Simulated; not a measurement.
The calculation used an electronic-structure code, DFT PBE, scalar-relativistic, plane waves, PAW. All cells share a 420 eV cutoff and Γ-centred k meshes spaced about 0.3 Å⁻¹ or finer (0.25 for metals, 2π included). No spin polarisation.

Temperature and zero-point effects are left out.

Two relaxed structures of SnBi₅O₂:

A.

```
Sn Bi O
1.0
     3.95118    0.00000    0.00000
     0.00000    3.95118    0.00000
     0.00000    0.00000   12.86215
Sn Bi O
1 5 2
Direct
  0.00000 0.00000 0.41411
  0.00000 0.00000 0.10431
  0.50000 0.50000 0.90394
  0.00000 0.00000 0.72598
  0.50000 0.50000 0.58461
  0.50000 0.50000 0.28032
  0.00000 0.50000 0.00336
  0.50000 0.00000 0.00336
```

B.

```
Sn Bi O
1.0
     3.40368    0.00000    0.00000
    -1.70184    2.94767    0.00000
     0.00000    0.00000   20.43419
Sn Bi O
1 5 2
Direct
  0.00000 0.00000 0.00000
  0.66667 0.33333 0.20803
  0.33333 0.66667 0.79197
  0.33333 0.66667 0.34848
  0.00000 0.00000 0.50000
  0.66667 0.33333 0.65152
  0.33333 0.66667 0.04718
  0.66667 0.33333 0.95282
```

Question: Which is lower in energy, and by how much?

Answer: B is lower, by 9 meV/atom. A has space group P4mm (No. 99), 25.1 Å³/atom and no gap on its mesh; B has space group P-3m1 (No. 164), 25.6 Å³/atom and no gap. Counting Bi or Sn atoms around O (for each partner element, those within 1.25 times its shortest distance or 1.15 times the sum of covalent radii, where it is the nearest in units of that sum or under 1.3), A has O 4 and B has O 3. In A, Sn has 4 Bi at 3.28 Å, 4 Bi at 3.55 Å, 4 Sn at 3.95 Å and 2 Bi at 3.98–4.01 Å; Bi on its first site has 4 O at 2.36 Å, 12 Bi at 3.60–3.95 Å and 1 Sn at 3.98 Å; around O lie 4 Bi at 2.35–2.36 Å and 4 O at 2.79 Å; 4 more sites not described. In B, Sn is surrounded by 6 O at 2.19 Å and 6 Sn at 3.40 Å; Bi on a site of symmetry 3m has 9 Bi at 3.40–3.48 Å and 3 O at 3.83 Å; O is surrounded by 3 Sn at 2.19 Å, 3 O at 2.75 Å, 6 O at 3.40 Å and 3 Bi at 3.83 Å; 2 more sites not described. Both come from trial cells of a structure search, whose lowest cell (C2/m, 26.6 Å³/atom) lies 94 meV/atom below the lower of the two.

For metals, differences of a few meV/atom aren't resolved. Spin–orbit coupling, which can matter for Bi, is left out. In P4mm, P-3m1 an odd number of electrons in the primitive cell allows no gap without spin; a larger cell or a magnetic state could open one. With atoms moved at random, A ended within 5 meV/atom of its own energy, in a cell of lower symmetry. With atoms moved at random, B (by 94 meV/atom) fell into a lower structure. Some types were kept out of the candidates beforehand, so the set may lack a known form.

Run times: 3 of the runs behind this (PBE cell relaxation; inputs of 8 atoms) took 75 s to 3.5 min of wall time each, on one thread of AMD EPYC 9R45 (Zen 5). Launch command: `dft run input.yaml --threads 1 --pin off --max-ram 2560MiB --backend cpu --events-out ev --progress --plain --runs-dir out`. The hosts were shared with other jobs. The program was a development build.
